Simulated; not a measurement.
# ZnHgTe2: a single-point run

Aim: a sound single-point run of ZnHgTe2. The structure is shown as the input types it. The cell is built on a prototype (ordering on zincblende) and needn't be the phase found in nature.

Computed with an electronic-structure code (density functional or hybrid calculation with the settings of its input, plane waves (as first typed), unless a step's input says otherwise).

4 further runs of the same task are left out: 1 for a known fault of the program, 3 that didn't finish.

## (1) The system as given

The structure is tetragonal, space group P-4m2 (No. 115). Conventional cell: a = 4.471 Å, b = 4.471 Å, c = 6.373 Å, α = 90.00°, β = 90.00°, γ = 90.00°. Zn (site symmetry -4m2) has 4 Te at 2.67 Å as nearest neighbours. Te (site symmetry 2mm) has 2 Zn at 2.67 Å and 2 Hg at 2.83 Å as nearest neighbours. Around Hg (site symmetry -4m2) lie 4 Te at 2.83 Å.

Coordinates:

```
CELL_PARAMETERS angstrom
4.47117 0.00000 0.00000
0.00000 4.47117 0.00000
0.00000 0.00000 6.37315
ATOMIC_POSITIONS crystal
Zn 0.00000 0.00000 0.00000
Te 0.00000 0.50000 0.22831
Hg 0.50000 0.50000 0.50000
Te 0.50000 0.00000 0.77169
```

## (2) Running it

File input.yaml:

```yaml
crystal:
  lattice:
    - [4.4711742506, 0.0, 0.0]
    - [0.0, 4.4711742506, 0.0]
    - [0.0, 0.0, 6.3731491832]
  atoms:
    - { symbol: Zn, position: [0.0, 0.0, 0.0] }
    - { symbol: Te, position: [0.0, 0.5, 0.2283073839] }
    - { symbol: Hg, position: [0.5, 0.5, 0.5] }
    - { symbol: Te, position: [0.5, 0.0, 0.7716926161] }
kpoints:
  mp_grid: { grid: [4, 4, 4] }
hamiltonian:
  xc: pbe
scf:
  occupations: { method: fermi_dirac, width: 0.02 }
  n_extra_bands: 5
  max_iter: 95
output:
  forces: true
  stress: true
  eigenvalues: true
basis:
  ecutwfc: 120
```

The run is started by

```
> dft run input.yaml --threads 4 --pin off --max-ram 3686MiB --backend cpu --events-out ev --progress --plain --runs-dir out
```

Q: Will this input give a usable result? If not, why, and what should change?

The program finished normally, with warnings (cutoff below recommended). It gives a largest force of 7.0 eV/Å, which is large; a structure far from rest gives such values too, whatever the setting.

Look at the input: basis.ecutwfc is 120. With so few plane waves the basis is incomplete by a wide margin. The potentials' recommended cutoff is 420 eV.

To check: delete basis.ecutwfc (the default then holds).

Run times: of two timed runs behind this (inputs of 4 atoms), the shorter needed 0.73 s of wall time and the longer 2.1 s, on 4 threads of Arm Neoverse V1. For example: PBE single point, 2.1 s. The hosts were shared with other jobs. The program was a development build.
